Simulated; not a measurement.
**VPbO$_{3}$: reading a single point**

```yaml
crystal:
  lattice:
    - [3.96499, 0.00000, 0.00000]
    - [0.00000, 3.96499, 0.00000]
    - [0.00000, 0.00000, 4.04424]
  atoms:
    - { symbol: Pb, position: [0.00000, 0.00000, 0.00000] }
    - { symbol: V, position: [0.50000, 0.50000, 0.52300] }
    - { symbol: O, position: [0.50000, 0.50000, 0.06600] }
    - { symbol: O, position: [0.50000, 0.00000, 0.56700] }
    - { symbol: O, position: [0.00000, 0.50000, 0.56700] }
```

Single point with r2SCAN, spin-orbit coupling. Cutoff 500 eV, PAW datasets, 5×5×5 Γ-centred k mesh, fermi-dirac filling (width 0.0244 eV).

Magnetic state (reached from a saved solution, and it need not be the lowest): V2 along (-0.24, -0.95, 0.20).

**Question.** Is there a gap?

**Answer.** It is a metal, with about 1.6 states/eV a cell as the mean within 0.25 eV of the Fermi level, mostly V d (74 %) and O p (21 %).

**Question.** What does the stress say?

**Answer.** The pressure is -12.3 GPa (compression positive), so with the atoms held at these fractions the cell would first shrink.

**Question.** Give the spin moments.

**Answer.** V2 1.08 μB of spin moment in Bader basins; net size 1.00 μB a cell.

**Question.** Give the Bader charges.

**Answer.** Bader charges in e: V +2.15, Pb +1.43, O -1.21 to -1.17. In the mean V gives up most and O takes most.

**Question.** Where is the largest force?

**Answer.** The largest is on O3: 0.44 eV/Å, components (0.00, 0.00, 0.44). It makes 0° with the line to a nearest neighbour, V2 at 1.85 Å, pointing towards it.

Origin: a known structure type with other elements, at an estimated volume, so it need not be a known compound. Caveats: semilocal functionals often miss the gap of such magnets; the k mesh is coarse if the cell is a metal; atoms or cell far from equilibrium.

Cost: the run behind this (5 atoms in its input) took 6 min of wall time on 2 threads (processor not recorded). The program was a development build.
